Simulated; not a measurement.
## EuS (rocksalt structure)

Computed with an electronic-structure code (plane waves, PAW, 420 eV cutoff): PBE+U (U_eff = 6 eV on Eu 4f), scalar-relativistic, collinear spin, Γ-centred 8×8×8 mesh, 0.05 eV Gaussian smearing. The datasets are the program's generated set soft_2.

```xyz
2
Lattice="0.0000 2.9924 2.9924 2.9924 0.0000 2.9924 2.9924 2.9924 0.0000" Properties=species:S:1:pos:R:3 pbc="T T T"
Eu    2.9924    2.9924    2.9924
S     0.0000    0.0000    0.0000
```

The compound is reported in the structure type of the start.

Magnetic state: ferromagnetic, site spin moments Eu 6.87; S -0.06 μB.

The cell is relaxed to zero pressure at this level.

Elastic constants come from the stress of slightly strained cells with relaxed atoms, in GPa, Voigt order xx, yy, zz, yz, xz, xy in the Cartesian frame of the vectors above.

```
116.3  16.0  16.0   0.0   0.0   0.0
 16.0 116.3  16.0   0.0   0.0   0.0
 16.0  16.0 116.3   0.0   0.0   0.0
  0.0   0.0   0.0  27.1   0.0   0.0
  0.0   0.0   0.0   0.0  27.1   0.0
  0.0   0.0   0.0   0.0   0.0  27.1
```

Problem. Work out the Voigt, Reuss and Hill moduli.

Solution. Voigt: K = (C11 + C22 + C33 + 2(C12 + C13 + C23))/9 = 49 GPa, G = (C11 + C22 + C33 − C12 − C13 − C23 + 3(C44 + C55 + C66))/15 = 36 GPa. Reuss, from the compliances S = C⁻¹: K = 49 GPa, G = 33 GPa. Hill means: K = 49 GPa, G = 35 GPa.

Problem. And Young's modulus, Poisson's ratio, Pugh's ratio and the anisotropy?

Solution. E = 9KG/(3K + G) = 84 GPa, ν = (3K − 2G)/(6K + 2G) = 0.22, K/G = 1.42 (under the 1.75 that Pugh's rule, made for metals, takes as the line between brittle and ductile), universal anisotropy index 5G_V/G_R + K_V/K_R − 6 = 0.47. The eigenvalues of C are 27, 27, 27, 100, 100, 148 GPa, all positive.

Problem. What sound velocities and Debye temperature follow for a polycrystal?

Solution. With a density of 5.702 g/cm³ (mean mass 92.0 u, 26.79 Å³/atom), K = 49.5 and G = 34.8 GPa from the unrounded constants, v_l = √((K + 4G/3)/ρ) = 4100 m/s and v_t = √(G/ρ) = 2470 m/s. The mean [(1/v_l³ + 2/v_t³)/3]^(−1/3) is 2730 m/s, and θ_D = (ħ/k_B)(6π²/V)^(1/3) v_m ≈ 270 K, with V the volume an atom. This is the low-temperature, elastic estimate.

For a cubic crystal three numbers say it all: C11 = 116.3, C12 = 16.0, C44 = 27.1 GPa. K = (C11 + 2C12)/3 = 49.5 GPa. The two shear moduli are C44 and C′ = (C11 − C12)/2 = 50.2 GPa, so Zener's ratio C44/C′ is 0.54: the crystal is stiffest along ⟨100⟩ and softest along ⟨111⟩. The Cauchy pressure C12 − C44 is -11 GPa; pair forces would make it zero if every atom sat on a centre of inversion, as here, and a negative value is usually read as directional bonding.

The equation of state, an independent route, gives B0 = 49 GPa, against 49 GPa here.

Run time: 9.9 s on 4 threads of Arm Neoverse V2 (shared host), peak memory 0.57 GiB.

Scalar-relativistic only: spin–orbit splittings of the heavy atoms' levels are missing. Site moments are of spin, integrated over atomic spheres.
